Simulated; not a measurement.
# Sn4C under compression: one row to predict

The structure comes from a generated guess, relaxed at this level; another structure or a mixture of phases may lie lower.

These are results of DFT PBE, scalar-relativistic, plane waves, PAW, not measurements. Cutoff 420 eV, Γ-centred 12×12×4 mesh (5-atom cell), Gaussian smearing of 0.10 eV, no spin polarisation.

```cif
data_structure
_symmetry_space_group_name_H-M 'P-3m1'
_symmetry_Int_Tables_number 164
_cell_length_a 3.4718
_cell_length_b 3.4718
_cell_length_c 10.9311
_cell_angle_alpha 90.000
_cell_angle_beta 90.000
_cell_angle_gamma 120.000
_cell_volume 114.10
loop_
_atom_site_label
_atom_site_type_symbol
_atom_site_symmetry_multiplicity
_atom_site_Wyckoff_symbol
_atom_site_fract_x
_atom_site_fract_y
_atom_site_fract_z
_atom_site_occupancy
Sn1 Sn 2 d 0.33333 0.66667 0.87528 1
Sn2 Sn 2 d 0.33333 0.66667 0.37918 1
C1 C 1 a 0.00000 0.00000 0.00000 1
```

The cell was set to several volumes, with shape and atoms relaxed at each where symmetry leaves them free. Pressure is positive in compression, and energies count from the lowest row. No row has a gap on its mesh.

| row | V (Å³/atom) | P (GPa) | ΔE (meV/atom) |
| --- | --- | --- | --- |
| 1 | 20.082 | 9.46 | 70.1 |
| 2 | 20.767 | ? | ? |
| 3 | 21.451 | 3.83 | 15.1 |
| 4 | 22.136 | 1.71 | 3.3 |
| 5 | 22.820 | 0.01 | 0.0 |
| 6 | 23.505 | -1.17 | 2.5 |
| 7 | 24.190 | -2.09 | 9.8 |
| 8 | 25.103 | -2.77 | 23.5 |

**Question.** Find B = −V·ΔP/ΔV from rows 4 and 6 and from rows 1 and 3, and from the two its slope B′ and its value B0 at zero pressure.

**Answer.** Rows 4 and 6 give −(22.136 + 23.505)/2 × (-1.17 − (1.71))/(23.505 − 22.136) = 48.0 GPa at a mean pressure of 0.27 GPa. Rows 1 and 3 give −(20.082 + 21.451)/2 × (3.83 − (9.46))/(21.451 − 20.082) = 85.4 GPa at a mean pressure of 6.65 GPa. So B′ = (85.4 − 48.0)/(6.65 − (0.27)) = 5.86 and B0 = 48.0 − 5.86 × (0.27) = 46.4 GPa. A third-order Birch–Murnaghan fit to all the energies gives B0 = 45.5 GPa and B′ = 8.0.

**Question.** Estimate the pressure and energy of row 2.

**Answer.** From row 5, V0 = 22.820 × (1 + (0.01)/46.4) = 22.825 Å³/atom. Murnaghan's form P = (B0/B′)·[(V0/V)^B′ − 1] gives (46.4/5.86) × [(22.825/20.767)^5.86 − 1] = 5.86 GPa; the computed pressure is 6.36 GPa, so the estimate is off by -0.50 GPa. The work of compression from row 3, with the mean of the two pressures, gives ΔE = 15.1 + (5.86 + 3.83)/2 × (21.451 − 20.767)/160.2 × 1000 = 35.8 meV/atom (1 eV/Å³ = 160.2 GPa); the computed value is 36.6 meV/atom.

All volumes keep the k mesh of the relaxed cell. Symmetry constrained the relaxation, so the result can be a saddle point.

Wall times with 5 atoms in the input, where recorded: PBE cell relaxation (2 runs), 16 to 92 s each; PBE fixed-volume relaxation (7 runs), 61 s to 1.8 min each. They ran on one thread of Arm Neoverse V2. Launch command: `dft run input.yaml --threads 1 --pin off --max-ram 2560MiB --backend cpu --events-out ev --progress --plain --runs-dir out`. Each time covers all that its run computed. The hosts were shared with other jobs. The program was a development build.
